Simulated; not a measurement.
# GePd: the effect of Hubbard term

GePd:

```
Ge Pd
1.0
     3.17167    0.00000    0.00000
     0.00000    3.17167    0.00000
     0.00000    0.00000    3.17167
Ge Pd
1 1
Direct
  0.00000 0.00000 0.00000
  0.50000 0.50000 0.50000
```

The cell was built by a generator and needn't be a form met in nature.

Alike in all runs:

* Program: an electronic-structure code
* Task: single point
* Functional: PBE
* Potentials or basis: built-in PAW
* Cutoff: 420 eV (not typed: the program's choice for these potentials)
* k mesh: 8 × 8 × 8
* Occupations: fermi-dirac, width 0.05 eV
* Spin: no spin polarisation
* Hubbard projectors: ortho-atomic (the default)
* Double counting: fll (the default)

```tsv
Hubbard term	pressure (GPa)
none	0.3
Pd d U = 2 eV	0.8
Pd d U = 3 eV	1.1
Pd d U = 4 eV	1.6
Pd d U = 5 eV	2.1
Pd d U = 6 eV	2.7
Pd d U = 8 eV	?
```

What does the run with Hubbard term Pd d U = 8 eV give?

Pressure 4.1 GPa.

Worked out: A parabola through the other rows of the pressure, of slope 0.805 GPa per eV there, extrapolates to 4.1 GPa, against the run's 4.1.

Caveats: U without spin polarisation on a metal has little footing (some runs); the U is typed as a test and isn't derived for this compound (some runs).

Wall time of the runs with 2 atoms in the input: PBE single point, 0.65 s; PBE+U single point (6 runs), 1.2 to 1.3 s each. They ran on 2 threads of Arm Neoverse V2. Each time covers all that its run computed. The hosts were shared, so the times are rough. The program was a development build.
